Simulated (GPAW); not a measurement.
ZrO:

```
Zr O
1.0
     1.82664   -2.91885    0.00000
     1.82664    2.91885    0.00000
     0.00000    0.00000    2.61994
Zr O
1 1
Direct
  0.00000 0.00000 0.00000
  0.50000 0.50000 0.00000
```

The cell was built by a generator and needn't be a form met in nature.

- Program: GPAW 26.7.0
- Task: relaxation of cell and atoms
- Functional: PBE
- Potentials or basis: GPAW PAW data sets (gpaw-data 1.2.1)
- Cutoff: 800 eV
- Basis: pw
- k mesh: 6 × 6 × 7
- Occupations: fermi-dirac, width 0.05 eV
- Spin: no spin polarisation

At the start: pressure 63.2 GPa; volume 13.97 Å³/atom.

Q: Where does the relaxation end?

A: Over 14 steps the energy falls by 1512.7 meV/atom and the volume is 15.56 Å³/atom (+11.4 %); space group P4/mmm (No. 123, to 0.05 Å).

Step by step:
| step | energy change (eV) | largest force (eV/Å) | pressure (GPa) | volume (Å³) |
| --- | --- | --- | --- | --- |
| 1 | 0.0000 | 0.0000 | 63.23 | 27.94 |
| 2 | -1.3965 | 0.0000 | 12.65 | 31.44 |
| 3 | -1.6342 | 0.0000 | 1.57 | 32.77 |
| 4 | -1.8876 | 0.0000 | -8.36 | 34.22 |
| 5 | -2.3146 | 0.0000 | -15.69 | 35.53 |
| 6 | -2.7036 | 0.0000 | -16.08 | 36.71 |
| 7 | -2.7100 | 0.0000 | -5.17 | 37.15 |
| 8 | -2.8471 | 0.0000 | -11.66 | 36.23 |
| 9 | -2.8881 | 0.0000 | -9.98 | 35.59 |
| 10 | -2.9778 | 0.0000 | 0.73 | 32.41 |
| 11 | -2.9915 | 0.0000 | -0.18 | 32.47 |
| 12 | -3.0237 | 0.0000 | -0.82 | 31.73 |
| 13 | -3.0256 | 0.0000 | -0.36 | 31.28 |
| 14 | -3.0253 | 0.0000 | -0.05 | 31.13 |

Final structure:
```
CELL_PARAMETERS angstrom
2.17072 -2.16975 0.00000
2.17072 2.16975 0.00000
0.00000 0.00000 3.30469
ATOMIC_POSITIONS crystal
Zr 0.00000 0.00000 0.00000
O 0.50000 0.50000 0.00000
```

Caveat: the real-space grid changes only in steps as the cell moves.

Timing: the PBE cell relaxation behind this (2 atoms in its input) took 7.3 min of wall time on one thread of Arm Neoverse V1. The host was shared with other jobs, which can slow a run.
